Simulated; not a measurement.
Level of theory: DFT PBE, scalar-relativistic, plane waves, PAW, and for the lanthanide a 4f-in-core norm-conserving potential. All cells share a 690 eV cutoff and Γ-centred k meshes spaced at most about 0.3 Å⁻¹ (about 0.25 or finer for metals, 2π included). No spin polarisation.

These are static total energies at zero pressure.

Two relaxed structures of SmZn:

A.

```yaml
crystal:
  lattice:
    - [3.57585, 0.00000, 0.00000]
    - [-1.78792, 3.09678, 0.00000]
    - [0.00000, 0.00000, 4.66776]
  atoms:
    - { symbol: Sm, position: [0.00000, 0.00000, 0.00000] }
    - { symbol: Zn, position: [0.33333, 0.66667, 0.50000] }
```

B.

```yaml
crystal:
  lattice:
    - [3.62498, 0.00000, 0.00000]
    - [0.00000, 3.62498, 0.00000]
    - [0.00000, 0.00000, 3.62498]
  atoms:
    - { symbol: Sm, position: [0.50000, 0.50000, 0.50000] }
    - { symbol: Zn, position: [0.00000, 0.00000, 0.00000] }
```

Question: Which would you expect to be lower, and how large is the difference?

Answer: B is lower, by 284 meV/atom. A has space group P-6m2 (No. 187), 25.8 Å³/atom and no gap on its mesh; B has the caesium chloride type, space group Pm-3m (No. 221), 23.8 Å³/atom and no gap. Counting all near atoms (those within 1.25 times the shortest distance at each site; a plus sign parts nearer from farther groups), A has Sm 6+6, Zn 6+6 and B has Sm 8+6, Zn 8+6. The denser one is the lower, and pressure would at first widen the difference. In A, around Sm lie 6 Zn at 3.12 Å and 6 Sm at 3.58 Å; Zn has 6 Sm at 3.12 Å and 6 Zn at 3.58 Å. In B, Sm has 8 Zn at 3.14 Å and 6 Sm at 3.62 Å; around Zn lie 8 Sm at 3.14 Å and 6 Zn at 3.62 Å. Origin: A, invented; B, reached from a cell as deposited in COD, among other starts.

Cells relaxed within their symmetry can be saddle points.

The lanthanide is trivalent by construction, without f bands, f moments or other valences.
